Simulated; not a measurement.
The calculation used DFT PBE, scalar-relativistic, plane waves, PAW. Cutoff 420 eV, Γ-centred meshes of about 0.25 Å⁻¹ or finer for metals and 0.3 Å⁻¹ for insulators (2π included), Gaussian smearing. No spin polarisation.

These are static total energies at zero pressure.

Two relaxed structures of Rb2PbO2:

A.

Space group P6_3/mmc (No. 194). a = 3.876 Å, b = 3.876 Å, c = 23.233 Å, α = 90.00°, β = 90.00°, γ = 120.00°
```json
{"atom": "Rb", "site": "4f", "symmetry": "3m.", "x": "0.3333", "y": "0.6667", "z": "0.1258"}
{"atom": "Pb", "site": "2a", "symmetry": "-3m.", "x": "0.0000", "y": "0.0000", "z": "0.0000"}
{"atom": "O", "site": "4f", "symmetry": "3m.", "x": "0.3333", "y": "0.6667", "z": "0.5613"}
```

B.

Space group R-3m:H (No. 166). a = 3.876 Å, b = 3.876 Å, c = 34.785 Å, α = 90.00°, β = 90.00°, γ = 120.00°
| atom | site | symmetry | x | y | z |
| --- | --- | --- | --- | --- | --- |
| Rb | 6c | 3m | 0.6667 | 0.3333 | 0.7507 |
| Pb | 3a | -3m | 0.0000 | 0.0000 | 0.0000 |
| O | 6c | 3m | 0.0000 | 0.0000 | 0.7076 |

Question: Which would you expect to be lower, and how large is the difference?

Answer: They are level within the accuracy (under 1 meV/atom apart). A has space group P6_3/mmc (No. 194), 30.2 Å³/atom and no gap on its mesh; B has space group R-3m (No. 166), 30.2 Å³/atom and no gap. Counting O atoms around Pb and Rb (those within 1.25 times the shortest such distance or 1.15 times the sum of covalent radii; the shortest distance is added where it is long for a bond), A and B both have Rb 3, Pb 6 from 2.7 Å. Both come from trial cells of a structure search, whose lowest cell (Cmcm, 28.2 Å³/atom) lies 149 meV/atom below the lower of the two.

For metals, differences of a few meV/atom aren't resolved. Spin–orbit coupling, which can matter for Pb, is left out. Cells relaxed within their symmetry can be saddle points. Some candidate types were left out of the draw beforehand, so a known form may be missing.

Run times: 3 of the runs behind this (PBE cell relaxation; inputs of 5 to 10 atoms) took 77 s to 5.1 min of wall time each, on one thread of Arm Neoverse V2. Launch command: `dft run input.yaml --threads 1 --pin off --max-ram 2560MiB --backend cpu --events-out ev --progress --plain --runs-dir out`. The hosts were shared, and the program was a development build.
